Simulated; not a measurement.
## From formation energies to a reaction energy: SnPbSe2

Level of theory: DFT PBE, scalar-relativistic, plane waves, PAW. Settings: cutoff 420 eV, Γ-centred meshes spaced at most about 0.3 Å⁻¹, and about 0.25 Å⁻¹ or finer for metals (2π included), Gaussian smearing. No spin polarisation.

Energies over the elements count from the elements' standard structures at the same level, with no fitted energy shifts. The references include grey tin.

These are static total energies at zero pressure. Weakly bound directions are ill-defined at this level, which has no dispersion term (SnSe Pnma). Spin–orbit coupling, which can matter for Pb, is left out. The reference form of Se is held partly by dispersion forces, which this level lacks.

A trial structure of SnPbSe2 (reached from: perovskite family, infinite layers; relaxed: space group P4/mmm (No. 123), a = 5.520 Å, c = 3.785 Å) has a formation energy of -0.237 eV/atom. At its composition the lowest mixture among the elements and 3 reference phases computed alike (others may be missing) consists of these:

```json
{"phase": "PbSe (Fm-3m)", "source": "Materials Project", "ΔE_f (eV/atom)": "-0.565"}
{"phase": "SnSe (Pnma)", "source": "Materials Project", "ΔE_f (eV/atom)": "-0.438"}
```

Question: Write the balanced decomposition and find its energy per atom, per formula unit and per mole of formula units.

Answer: Balancing Sn, Pb and Se gives SnPbSe2 → PbSe + SnSe. The left side holds 4 atoms, and the products take 2/4 (PbSe) and 2/4 (SnSe) of them. The mixture therefore lies at 2/4 × (-0.565) + 2/4 × (-0.438) = -0.502 eV/atom. The reaction energy is -0.502 − (-0.237) = -0.265 eV/atom. Times 4 atoms that is -1.060 eV per SnPbSe2, and times 96.485 it is -102 kJ per mole of SnPbSe2. Decomposition is downhill, so the trial structure is unstable against this mixture.
